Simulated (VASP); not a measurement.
Input of a VASP 6.6.1 run:

File POSCAR:

```
KI
1.0
    0.0000000000      3.5327750000      3.5327750000
    3.5327750000      0.0000000000      3.5327750000
    3.5327750000      3.5327750000      0.0000000000
I K
1 1
Direct
    0.5000000000      0.5000000000      0.5000000000
    0.0000000000      0.0000000000      0.0000000000
```

Contents of INCAR.step1:

```
SYSTEM = KI
ALGO = Normal
EDIFF = 1E-5
ENCUT = 520
GGA = PE
ISIF = 2
ISMEAR = -1
LASPH = .True.
LREAL = .False.
LWAVE = .True.
NBANDS = 15
NELM = 80
PREC = Accurate
SIGMA = 0.05
```

File INCAR.step2:

```
SYSTEM = KI
AEXX = 0.25
ALGO = Normal
EDIFF = 1E-6
ENCUT = 520
GGA = PE
HFSCREEN = 0.2078699
ISIF = 2
ISMEAR = -1
ISTART = 1
LASPH = .True.
LCHARG = .True.
LELF = .True.
LHFCALC = .True.
LREAL = .False.
LVHAR = .True.
LWAVE = .False.
NBANDS = 15
NELM = 80
PREC = Accurate
PRECFOCK = Normal
SIGMA = 0.05
```

Contents of KPOINTS:

```
k-points
0
Gamma
  4 4 4
  0 0 0
```

Potentials or basis: VASP PAW PBE potentials, release 64 (I, K_sv).

Command:

```console
$ cat potpaw_PBE.64/I/POTCAR potpaw_PBE.64/K_sv/POTCAR > POTCAR
$ cp INCAR.step1 INCAR
$ mpirun -np 1 vasp_std > vasp.out
$ cp INCAR.step2 INCAR
$ mpirun -np 1 vasp_std > vasp.out
```

Estimate the pressure.

0.4 GPa.

Predict the band gap on the k mesh.

4.95 eV.

Caveat: the PAW data sets were made with another functional, which shifts forces and pressure a little; spin-orbit coupling is left out, which moves the levels of the heavy elements.

**Experimental background.**

From a printed reference work, monograph, for a bulk crystal of KI: band gap 6.32 eV.

Against the measured gap of KI, 6.32 eV (a printed reference work, monograph), the calculated 4.95 eV is off by -1.37 eV. Spin-orbit coupling on I is left out. The value is that of PBE-based screened hybrid with 25 % exact exchange, without temperature or zero-point motion.

The VASP run behind this (2 atoms in its input) needed 17 min on one MPI rank of Intel Xeon Platinum 8259CL (Skylake/Cascade Lake). The host was shared, so the time is rough.
